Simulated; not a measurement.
Relaxed sheet of LaSI:

```xyz
3
Lattice="4.2391 0.0000 0.0000 -2.1196 3.6712 0.0000 0.0000 0.0000 32.0000" Properties=species:S:1:pos:R:3 pbc="T T F"
La    0.0000    0.0000   16.3294
S     0.0000    2.4475   17.6415
I     0.0000    2.4475   14.0291
```

Computed with DFT PBE+D3(BJ), scalar-relativistic, plane waves, PAW. Cutoff 420 eV; k points 6×6×1 on the computed 3-atom cell (Γ-centred); Gaussian smearing, width 0.02 eV; no spin polarisation. The sheet is isolated along c (Coulomb cut-off).

Atoms relax at each strain; gaps are the least on the k mesh and, where one was run, the band path; stress is positive in compression. Unstrained, the thickness is 3.612 Å; its gap was read on the k mesh alone and doesn't compare with the rows, so it is left out.

Problem. How does it respond to strain along x (y held)?

Solution. 
```json
{"strain (%)": "-2", "ΔE (meV/cell)": "7.4", "σxx (N/m)": "0.77", "σyy (N/m)": "0.37", "gap": "2.64 eV", "thickness (Å)": "3.643"}
{"strain (%)": "+2", "ΔE (meV/cell)": "7.0", "σxx (N/m)": "-0.72", "σyy (N/m)": "-0.36", "gap": "2.54 eV", "thickness (Å)": "3.584"}
{"strain (%)": "+5", "ΔE (meV/cell)": "42.4", "σxx (N/m)": "-1.70", "σyy (N/m)": "-0.92", "gap": "2.43 eV", "thickness (Å)": "3.545"}
```

Spin-orbit coupling is left out, which matters for the bands of heavy elements. Empty f levels come out too low without a Hubbard U and can form the conduction band's edge or flat bands above it. The sheet is a generated trial structure of the 1H type, which may not exist.

The stresses at ±2 % give C11 = 37 N/m along the strain and C12 = 18 N/m across it. The energy's curvature, (ΔE₊ + ΔE₋)/(ε²·A) with A = 15.56 Å², gives 37 N/m for C11.

Wall-clock times with 3 atoms in the input, where recorded: PBE+D3(BJ) cell relaxation, 12 s; PBE+D3(BJ) relaxation (3 runs), 36 to 48 s each. They ran on 2 threads of Arm Neoverse V1. Launch command: `dft run input.yaml --threads 2 --pin off --max-ram 5632MiB --backend cpu --events-out ev --progress --plain --runs-dir out`. Each time covers all that its run computed. The hosts were shared, so the times are rough. The program was a development build.
